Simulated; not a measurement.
**Calculated coordination and ¹⁷O quadrupole coupling for Sc₂Si₂O₇**

Cell: a structure deposited in the COD, ions relaxed with PBE at fixed cell.

Space group C2/m (No. 12); a = 6.5030, b = 8.4980, c = 4.6820 Å, β = 102.77°.

| site | Wyckoff | site symmetry | x | y | z |
| --- | --- | --- | --- | --- | --- |
| Sc | 4g | 2 | 0.5000 | 0.8091 | 0.0000 |
| Si | 4i | m | 0.2254 | 0.0000 | 0.4078 |
| O5 | 8j | 1 | 0.2366 | 0.1591 | 0.2137 |
| O9 | 2c | 2/m | 0.0000 | 0.0000 | 0.5000 |
| O10 | 4i | m | 0.3960 | 0.0000 | 0.7221 |

One atom of each set is listed; the run and its k-mesh use a cell of 11 atoms with edges of 5.35, 5.35, 4.68 Å.

Computed with an electronic-structure code: DFT, r2SCAN, plane waves and PAW (field gradients read without the response of the frozen cores, which leaves them typically 4 to 6 % off), scalar-relativistic, 500 eV cutoff, Γ-centred 4×4×5 k-points, Fermi–Dirac smearing 0.02 eV.

Q(¹⁷O) = -25.58 mb.

Task: Order the O environments from the weakest to the strongest quadrupole coupling.
A. O5: 1 Si at 1.64 Å, 2 Sc at 2.08–2.18 Å
B. O10: 1 Si at 1.64 Å, 2 Sc at 2.10 Å; also 1 Si at 2.66 Å
C. O9: 2 Si at 1.62 Å, angle 180°

Result: A (3.04 MHz, η = 0.34), B (3.60 MHz, η = 0.85), C (5.96 MHz, η = 0.11).

At O5 V_zz points along its shortest bond, to Si (within 1°). At O9 V_zz points along the line of its two bonds (within 4°).

The largest force is 0.4 eV/Å, so the atoms aren't at the calculated equilibrium and relaxing them would move these values.

Cost: the run behind this (11 atoms in its input) needed 14 s of wall time on one thread of Intel Xeon 6975P-C (Granite Rapids), with a peak memory of 0.76 GiB. Launch command: `dft run input.yaml --threads 1 --pin off --max-ram 3072MiB --backend cpu --events-out ev --progress --plain --runs-dir out`. The host was shared, and the program was a development build.
